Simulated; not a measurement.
Geometry optimisation: input, command and trajectory.

```yaml
crystal:
  lattice:
    - [0.0, 3.9012952075, 3.9012952075]
    - [3.9012952075, 0.0, 3.9012952075]
    - [3.9012952075, 3.9012952075, 0.0]
  atoms:
    - { symbol: Ca, position: [0.5, 0.5, 0.5] }
    - { symbol: Ca, position: [0.25, 0.25, 0.25] }
    - { symbol: Ca, position: [0.75, 0.75, 0.75] }
    - { symbol: Sc, position: [0.0, 0.0, 0.0] }
basis:
  ecutwfc: 420
kpoints:
  mp_grid: { grid: [4, 4, 4] }
hamiltonian:
  xc: pbe
scf:
  occupations: { method: gaussian, width: 0.1 }
  lower_state_search: "off"
output:
  forces: true
  stress: true
  eigenvalues: true
relax:
  adjacent_minimum: "off"
  f_tol: 0.04
  max_steps: 70
  cell: { stress_tol: 0.4 }
```

```bash
dft run input.yaml --threads 1 --pin off --max-ram 2560MiB --backend cpu --events-out ev --progress --plain --runs-dir out
```

Level of theory: DFT PBE, scalar-relativistic, plane waves, PAW.

Of 4 frames 4 are shown, positions in Å and forces in eV/Å; the SCF threshold varies from step to step. Steps run on the plane waves of an earlier cell, with a Pulay correction in the pressure. The basis is chosen afresh for the last frame, the zero of the energies, and at times for earlier ones too; energy and pressure step there, also at an unchanged geometry.

```xyz
4
Lattice="0.0000 3.9013 3.9013 3.9013 0.0000 3.9013 3.9013 3.9013 0.0000" Properties=species:S:1:pos:R:3:forces:R:3 pbc="T T T" step=1 free_energy_over_end_meV_per_atom=98.54 pressure_GPa=5.80
Ca    3.9013    3.9013    3.9013    0.0000    0.0000    0.0000
Ca    1.9506    1.9506    1.9506    0.0000    0.0000    0.0000
Ca    5.8519    5.8519    5.8519    0.0000    0.0000    0.0000
Sc    0.0000    0.0000    0.0000    0.0000    0.0000    0.0000
4
Lattice="0.0000 4.0915 4.0915 4.0915 0.0000 4.0915 4.0915 4.0915 0.0000" Properties=species:S:1:pos:R:3:forces:R:3 pbc="T T T" step=2 free_energy_over_end_meV_per_atom=6.32 pressure_GPa=1.18
Ca    4.0915    4.0915    4.0915    0.0000    0.0000    0.0000
Ca    2.0457    2.0457    2.0457    0.0000    0.0000    0.0000
Ca    6.1372    6.1372    6.1372    0.0000    0.0000    0.0000
Sc    0.0000    0.0000    0.0000    0.0000    0.0000    0.0000
4
Lattice="0.0000 4.1461 4.1461 4.1461 0.0000 4.1461 4.1461 4.1461 0.0000" Properties=species:S:1:pos:R:3:forces:R:3 pbc="T T T" step=3 free_energy_over_end_meV_per_atom=0.36 pressure_GPa=0.24
Ca    4.1461    4.1461    4.1461    0.0000    0.0000    0.0000
Ca    2.0731    2.0731    2.0731    0.0000    0.0000    0.0000
Ca    6.2192    6.2192    6.2192    0.0000    0.0000    0.0000
Sc    0.0000    0.0000    0.0000    0.0000    0.0000    0.0000
4
Lattice="0.0000 4.1461 4.1461 4.1461 0.0000 4.1461 4.1461 4.1461 0.0000" Properties=species:S:1:pos:R:3:forces:R:3 pbc="T T T" step=4 free_energy_over_end_meV_per_atom=0.00 pressure_GPa=0.24
Ca    4.1461    4.1461    4.1461    0.0000    0.0000    0.0000
Ca    2.0731    2.0731    2.0731    0.0000    0.0000    0.0000
Ca    6.2192    6.2192    6.2192    0.0000    0.0000    0.0000
Sc    0.0000    0.0000    0.0000    0.0000    0.0000    0.0000
```

The start puts this composition into another compound's structure type, which needn't suit it. At the end the space group is Fm-3m (tolerance 0.05 Å).

Time: 8.2 s on 1 thread of Arm Neoverse V1, with other jobs on the host, peak memory 0.36 GiB.

The k mesh is coarse. Spin polarisation was left out, and a magnetic state may lie lower.